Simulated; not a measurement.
An input (plane waves, PAW) for YN (WC-type structure) that has something wrong with it:

```yaml
crystal:
  lattice:
    - [3.354718829018, 0.0, 0.0]
    - [-1.677359414509, 2.905271728484, 0.0]
    - [0.0, 0.0, 3.0528590837]
  atoms:
    - { symbol: "Y", position: [-3.700743415525e-17, 0.0, 0.0] }
    - { symbol: "N", position: [0.6666666666667, 0.3333333333333, 0.5] }
basis:
  ecutwfc: 420
  ecutrho_ratio: 4
kpoints:
  mp_grid: { grid: [1, 1, 1] }
hamiltonian:
  xc: pbe
scf:
  occupations: { method: gaussian, width: 0.05 }
  max_iter: 100
output:
  forces: true
  stress: true
```

Launched as:
```sh
dft run input.yaml --threads 2 --pin off --max-ram 2662MiB --backend cpu --events-out ev --progress --plain --runs-dir out
```

Q: What is wrong with it?

A: One k-point for a small cell. Against the sound input: kpoints.mp_grid.grid: [12, 12, 10] → [1, 1, 1] (the cap on iterations is only a precaution).

What the program printed:

```
SCF iter   1: F=—  HF=-4228.570532 eV  |F-HF|=—  |Δ(HF+E_count)|=         —  Δρ=1.47e-1  dr2=7.53e0
SCF iter   2: F=—  HF=-4228.571422 eV  |F-HF|=—  |Δ(HF+E_count)|=   8.90e-4  Δρ=7.92e-2  dr2=1.01e0
SCF iter   3: F=—  HF=-4228.590158 eV  |F-HF|=—  |Δ(HF+E_count)|=   1.87e-2  Δρ=1.71e-1  dr2=1.01e1  recentre
SCF iter   4: F=—  HF=-4228.468959 eV  |F-HF|=—  |Δ(HF+E_count)|=   1.21e-1  Δρ=5.13e-2  dr2=1.11e0
SCF iter   5: F=—  HF=-4228.449764 eV  |F-HF|=—  |Δ(HF+E_count)|=   1.92e-2  Δρ=5.27e-2  dr2=5.77e-1
SCF iter   6: F=—  HF=-4228.460586 eV  |F-HF|=—  |Δ(HF+E_count)|=   1.08e-2  Δρ=5.79e-2  dr2=8.45e-1
SCF iter   7: F=—  HF=-4228.452835 eV  |F-HF|=—  |Δ(HF+E_count)|=   7.75e-3  Δρ=3.76e-2  dr2=3.93e-1
SCF iter   8: F=—  HF=-4228.448346 eV  |F-HF|=—  |Δ(HF+E_count)|=   4.49e-3  Δρ=7.52e-3  dr2=1.59e-2
SCF iter   9: F=—  HF=-4228.448272 eV  |F-HF|=—  |Δ(HF+E_count)|=   7.41e-5  Δρ=4.44e-4  dr2=5.30e-5
SCF iter  10: F=—  HF=-4228.448278 eV  |F-HF|=—  |Δ(HF+E_count)|=   5.81e-6  Δρ=5.82e-4  dr2=1.05e-4
SCF iter  11: F=—  HF=-4228.448277 eV  |F-HF|=—  |Δ(HF+E_count)|=   1.09e-6  Δρ=7.76e-5  dr2=1.88e-6
SCF iter  12: F=-4228.448277 eV  HF=-4228.448277 eV  |F-HF|=5.10e-8  |Δ(HF+E_count)|=   1.58e-9  Δρ=1.46e-5  dr2=6.80e-8
```

```
SCF 1 converged in 12 iterations: F = -4228.448277 eV  dr2 = 6.80e-8
SCF converged after 12 iterations
Free energy (F): -4228.448277 eV
E sigma→0 (E₀):  -4228.424271 eV
Entropy (-TS):   -0.048011 eV (-24.006 meV/atom)
Fermi energy:    12.519563 eV
--- Forces (eV/Å), atoms counted from 1 ---
  atom   1  Y      0.00000000     0.00000000     0.00000000
  atom   2  N      0.00000000     0.00000000     0.00000000
--- Stress (GPa, compression-positive) ---
       51.361167       0.000000       0.000000
        0.000000      51.361167       0.000000
        0.000000       0.000000     -22.838702
  P = ⅓ Tr σ = 26.6279 GPa (266.279 kbar)
```

The run converged all the same; its pressure of 27 GPa shows the fault against the sound run's. Its energy lies 3357 meV/atom from the sound one. Cost: 0.27 s on 2 threads of Arm Neoverse V2, with other jobs on the host, peak memory 0.25 GiB. The run before the change (PBE, 420 eV, 12×12×10 mesh) gave:

| run | P (GPa) | gap on the mesh (eV) | cell moment (μB) | largest force component (eV/Å) |
| --- | --- | --- | --- | --- |
| sound | 0.0 | 0.10 | – | 0.000 |
| spoiled | 26.6 | 0.04 | – | 0.000 |

This is a trial structure; measured cells of the compound in the Crystallography Open Database are in space group Fm-3m (rock salt).
